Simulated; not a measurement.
## AgSbO₃ — 17O NMR of the central transition

Cell: a refined structure from the COD, its atoms then relaxed with PBE in this cell.

```cif
data_AgSbO3
_symmetry_space_group_name_H-M 'Fd-3m:1'
_symmetry_Int_Tables_number 227
_cell_length_a 10.2442
_cell_length_b 10.2442
_cell_length_c 10.2442
_cell_angle_alpha 90.000
_cell_angle_beta 90.000
_cell_angle_gamma 90.000
loop_
_atom_site_label
_atom_site_type_symbol
_atom_site_symmetry_multiplicity
_atom_site_Wyckoff_symbol
_atom_site_fract_x
_atom_site_fract_y
_atom_site_fract_z
Ag Ag 16 d 0.1250 0.1250 0.6250
Sb Sb 16 c 0.6250 0.6250 0.1250
O O 48 f 0.9523 0.7500 0.2500
```

One atom of each set is listed; the run and its k-mesh use a cell of 20 atoms with edges of 7.24, 7.24, 7.24 Å.

The numbers come from a DFT calculation (r2SCAN, plane waves and PAW, scalar-relativistic, 500 eV cutoff, Γ-centred 4×4×4 k-points, Fermi–Dirac smearing 0.02 eV).

17O has I = 5/2 and Q = -25.58 mb (Pyykkö 2018); at 11.7 T its Larmor frequency is ν₀ = 67.6 MHz. Only the quadrupole interaction is simulated: positions count from each site's isotropic chemical shift, and J coupling is left out, as are shift anisotropy and dipolar coupling, which fast spinning averages.

(1) Simulate the second-order pattern (fast magic-angle spinning, Gaussian broadening 0.3 kHz) of site O (2 Sb at 1.98 Å, angle 133°; also 2 Ag at 2.53 Å).

Answers

(1) The calculation gives C_Q = -5.74 MHz and η = 0.96, so ν_Q = 0.861 MHz and the centre of gravity lies at -56.7 ppm (-3.83 kHz).

| offset (kHz) | height |
| --- | --- |
| -8.951 | 0 |
| -8.707 | 0 |
| -8.464 | 4 |
| -8.220 | 12 |
| -7.977 | 15 |
| -7.733 | 15 |
| -7.489 | 16 |
| -7.246 | 17 |
| -7.002 | 17 |
| -6.759 | 18 |
| -6.515 | 19 |
| -6.272 | 20 |
| -6.028 | 21 |
| -5.784 | 22 |
| -5.541 | 23 |
| -5.297 | 25 |
| -5.054 | 28 |
| -4.810 | 44 |
| -4.566 | 68 |
| -4.323 | 89 |
| -4.079 | 100 |
| -3.836 | 78 |
| -3.592 | 60 |
| -3.349 | 51 |
| -3.105 | 46 |
| -2.861 | 41 |
| -2.618 | 38 |
| -2.374 | 35 |
| -2.131 | 33 |
| -1.887 | 31 |
| -1.644 | 30 |
| -1.400 | 28 |
| -1.156 | 27 |
| -0.913 | 26 |
| -0.669 | 25 |
| -0.426 | 24 |
| -0.182 | 21 |
| 0.061 | 8 |
| 0.305 | 0 |
| 0.549 | 0 |

The largest force is 0.4 eV/Å, so the atoms aren't at the calculated equilibrium and relaxing them would move these values. Without spin–orbit coupling (the program notes it for Sb) the gradients can shift by some per cent, and by up to a factor of two, as the program warns.

Run time: the run behind this (20 atoms in its input) took 68 s of wall time on one thread of Arm Neoverse V1. Command: `dft run input.yaml --threads 1 --pin off --max-ram 3072MiB --backend cpu --events-out ev --progress --plain --runs-dir out`. The host was shared with other jobs. The program was a development build.
